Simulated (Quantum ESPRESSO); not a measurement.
A run of Quantum ESPRESSO 7.5:

Contents of pw.in:

```
&CONTROL
  calculation = 'scf'
  prefix = 'pwscf'
  outdir = './tmp'
  pseudo_dir = './pseudo'
  tprnfor = .true.
  disk_io = 'low'
/
&SYSTEM
  ibrav = 0
  celldm(1) = 8
  nat = 3
  ntyp = 2
  ecutwfc = 84
  nbnd = 24
  occupations = 'smearing'
  smearing = 'fd'
  degauss = 0.00367493
/
&ELECTRONS
  conv_thr = 3d-09
  electron_maxstep = 150
  mixing_beta = 0.3
  mixing_mode = 'local-TF'
/
ATOMIC_SPECIES
Hg   200.5920 Hg.upf
O     15.9990 O.upf
CELL_PARAMETERS alat
  0.9399261528123   0.0000000000000  -0.0000000000000
  0.0000000000000   0.9399261528123   0.0000000000000
 -0.0000000000000   0.0000000000000   5.6340034842251
ATOMIC_POSITIONS crystal
Hg     0.0000000000    0.0000000000    0.3030100000
O      0.0000000000    0.5000000000    0.3204400000
O      0.5000000000    0.0000000000    0.3204400000
K_POINTS automatic
7 7 1 0 0 0
```

pp_density.in

```
&INPUTPP
  prefix = 'pwscf'
  outdir = './tmp'
  filplot = 'density.dat'
  plot_num = 0
/
&PLOT
  nfile = 1
  filepp(1) = 'density.dat'
  iflag = 3
  output_format = 6
  fileout = 'density.cube'
/
```

pp_potential.in

```
&INPUTPP
  prefix = 'pwscf'
  outdir = './tmp'
  filplot = 'potential.dat'
  plot_num = 11
/
&PLOT
  nfile = 1
  filepp(1) = 'potential.dat'
  iflag = 3
  output_format = 6
  fileout = 'potential.cube'
/
```

pp_elf.in

```
&INPUTPP
  prefix = 'pwscf'
  outdir = './tmp'
  filplot = 'elf.dat'
  plot_num = 8
/
&PLOT
  nfile = 1
  filepp(1) = 'elf.dat'
  iflag = 3
  output_format = 6
  fileout = 'elf.cube'
/
```

Potentials or basis: PseudoDojo 0.4.1 SR PBE standard.

The run is started by

```bash
$ OMP_NUM_THREADS=1 mpirun -n 2 pw.x -nk 2 -in pw.in > pw.out
$ OMP_NUM_THREADS=1 mpirun -n 1 pp.x -in pp_density.in > pp_density.out
$ OMP_NUM_THREADS=1 mpirun -n 1 pp.x -in pp_potential.in > pp_potential.out
$ OMP_NUM_THREADS=1 mpirun -n 1 pp.x -in pp_elf.in > pp_elf.out
```

Hardware: 2 MPI ranks on Intel(R) Xeon(R) Platinum 8375C CPU @ 2.90GHz (Ice Lake) (shared host).

Task: How long does it take, and how much memory?

Result: It took 4.1 min on 2 MPI ranks on Intel(R) Xeon(R) Platinum 8375C CPU @ 2.90GHz (Ice Lake), on a shared host, peak memory 0.92 GiB a rank. Counts: scf iterations 20, k pools 2, bands 24, k points 10, g dense 264687.
